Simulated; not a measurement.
# LaAl3N2: competing structures

These are results of DFT PBE, scalar-relativistic, plane waves, PAW, not measurements. Settings: cutoff 420 eV, Γ-centred meshes spaced at most about 0.3 Å⁻¹, and about 0.25 Å⁻¹ or finer for metals (2π included), Gaussian smearing. No spin polarisation.

The zero of energy is the elements' standard structures at the same level (N₂ as a molecule); no fitted shifts are applied.

These are static total energies at zero pressure. Only the structures computed here compete, so a lower one can exist. For metals, differences of a few meV/atom aren't resolved.

Invented guesses were relaxed alike, and ends that match in structure were merged. ΔE counts from the first row. Coordination counts N atoms around Al and La (those within 1.25 times the shortest such distance or 1.15 times the sum of covalent radii, 1.27 where that leaves under three; a plus sign parts nearer from farther groups; the shortest distance is added where it exceeds 1.18 times the sum of covalent radii; a slash parts the counts of unlike sites). The ends were matched against large subsets of the Crystallography Open Database and the Materials Project, so a missing match doesn't prove that a structure is unreported.

| # | reached from | type and space group | atoms | Å³/atom | coordination | ΔE (meV/atom) | gap on mesh (eV) | in databases |
| --- | --- | --- | --- | --- | --- | --- | --- | --- |
| 1 | a cell proposed by chemical analogy | P3m1 (No. 156) | 6 | 15.1 | La 3, Al 3/3 from 3.6 Å/4 | 0 | 0.00 | no match |
| 2 | a cell proposed by chemical analogy | P-3m1 (No. 164) | 6 | 14.4 | La 6, Al 3/6 from 3.6 Å | 50 | 0.00 | no match |
| 3 | random cell | I4mm (No. 107) | 6 | 16.0 | La 1+1, Al 1/4 | 210 | 0.00 | no match |
| 4 | Dy2GaCu3 type (Cm) | Cm (No. 8) | 6 | 16.7 | La 2, Al 2/3 | 217 | 0.00 | no match |
| 5 | random cell | R-3m (No. 166) | 6 | 15.4 | La 6, Al 1/2 | 259 | 0.00 | no match |
| 6 | CrFe3B2 type (Fmm2) | Fmm2 (No. 42) | 6 | 16.7 | La 4, Al 2/4 | 281 | 0.00 | no match |
| 7 | CsLi2Br3 type (Immm) | Immm (No. 71) | 6 | 15.8 | La 2, Al 2+2/2+8 from 3.5 Å | 304 | 0.00 | no match |
| 8 | random cell | Immm (No. 71) | 6 | 17.8 | La 4, Al 2/2+8 from 3.4 Å | 337 | 0.00 | no match |

The lowest: Space group P3m1 (No. 156), trigonal, a = 3.145 Å, c = 10.570 Å. La is surrounded by 3 N at 2.76 Å, 6 La at 3.14 Å and 6 Al at 3.30–3.34 Å; Al on its first site has 4 N at 1.89–1.94 Å, 9 Al at 3.14–3.15 Å and 3 La at 3.30 Å; Al on its second site has 3 N at 1.94 Å and 12 Al at 3.04–3.15 Å; around Al on its third site lie 9 Al at 3.04–3.14 Å, 3 La at 3.34 Å and 3 N at 3.61 Å; N on its first site has 4 Al at 1.89–1.94 Å, 9 N at 3.14–3.15 Å and 12 Al at 3.61–3.69 Å; 1 more site not described. Its energy over the elements is −0.71 eV/atom. Whether it is stable depends on the other phases of the system, which aren't compared here. An observed structure of this formula, if there is one, may be missing.

```
CELL_PARAMETERS angstrom
3.14473 0.00000 0.00000
-1.57237 2.72342 0.00000
0.00000 0.00000 10.56984
ATOMIC_POSITIONS crystal
La 0.00000 0.00000 0.97726
Al 0.66667 0.33333 0.23829
Al 0.00000 0.00000 0.48127
Al 0.33333 0.66667 0.71241
N 0.66667 0.33333 0.41727
N 0.33333 0.66667 0.17350
```

The second: Space group P-3m1 (No. 164), trigonal, a = 3.122 Å, c = 10.258 Å. La has 6 N at 2.69 Å, 6 La at 3.12 Å and 6 Al at 3.31 Å; Al on a site of symmetry 3m is surrounded by 3 N at 1.96 Å, 9 Al at 2.97–3.12 Å and 3 La at 3.31 Å; Al on a site of symmetry -3m has 12 Al at 2.97–3.12 Å; N has 3 Al at 1.96 Å and 3 La at 2.69 Å. Counting N atoms around Al and La, the first has La 3, Al 3/3 from 3.6 Å/4 and the second has La 6, Al 3/6 from 3.6 Å. Cells relaxed within their symmetry can be saddle points.

```cif
data_structure
_symmetry_space_group_name_H-M 'P-3m1'
_symmetry_Int_Tables_number 164
_cell_length_a 3.1218
_cell_length_b 3.1218
_cell_length_c 10.2584
_cell_angle_alpha 90.000
_cell_angle_beta 90.000
_cell_angle_gamma 120.000
_cell_volume 86.58
loop_
_atom_site_label
_atom_site_type_symbol
_atom_site_symmetry_multiplicity
_atom_site_Wyckoff_symbol
_atom_site_fract_x
_atom_site_fract_y
_atom_site_fract_z
_atom_site_occupancy
La1 La 1 a 0.00000 0.00000 0.00000 1
Al1 Al 2 d 0.66667 0.33333 0.27011 1
Al2 Al 1 b 0.00000 0.00000 0.50000 1
N1 N 2 d 0.33333 0.66667 0.19418 1
```

Some structure types and database cells were kept out of the candidates from the start, so a known form may be missing.
